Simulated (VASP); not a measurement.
Runs of VASP 6.6.1 on MgO2. All rows change the cell; the cell of one of them follows. It takes space group I4/mcm (No. 140, tetragonal). Conventional cell: a = 3.999 Å, b = 3.999 Å, c = 4.746 Å, α = 90.00°, β = 90.00°, γ = 90.00°. Around Mg (site symmetry 422) lie 8 O at 1.97 Å. Around O (site symmetry m2m) lie 1 O at 1.45 Å. The cell was built by a generator and needn't be a form met in nature.

```tsv
task	cell	cutoff (eV)	target pressure	gap on the mesh (eV)	pressure (GPa)	largest force (eV/Å)
relaxation of cell and atoms	relaxed to 70 GPa from: cell and atoms relaxed at 70 GPa	600	70 GPa	(a)	70.0	-
single point	cell and atoms relaxed at 50 GPa	520	-	3.36	49.8	0.22
single point	cell and atoms relaxed at 70 GPa	520	-	3.56	70.1	0.23
relaxation of cell and atoms	relaxed to 50 GPa from: cell and atoms relaxed at 50 GPa	600	50 GPa	3.29	50.0	-
```

Alike in all rows: level PBE; potentials or basis VASP PAW PBE potentials, release 64 (Mg, O); no spin polarisation; k mesh 8 × 8 × 8; smearing gaussian 0.01 eV.

**Question.** Estimate the missing entries.

**Answer.** (a) 3.47.

Caveats: the cell is relaxed towards a set pressure, so the enthalpy falls and the energy may rise (some runs); the pressure on the cell as given is tens of GPa (some runs).

A k mesh can miss the band edges.

Wall times with 6 atoms in the input: PBE single point (2 runs), 33 to 40 s each; PBE cell relaxation (2 runs), 2.9 to 3.1 min each. They ran on one MPI rank of Intel Xeon Platinum 8559C (Emerald Rapids). Launch command: `mpirun -np 1 vasp_std > vasp.out`. This isn't a like-for-like benchmark. The hosts were shared with other jobs, which can slow a run.
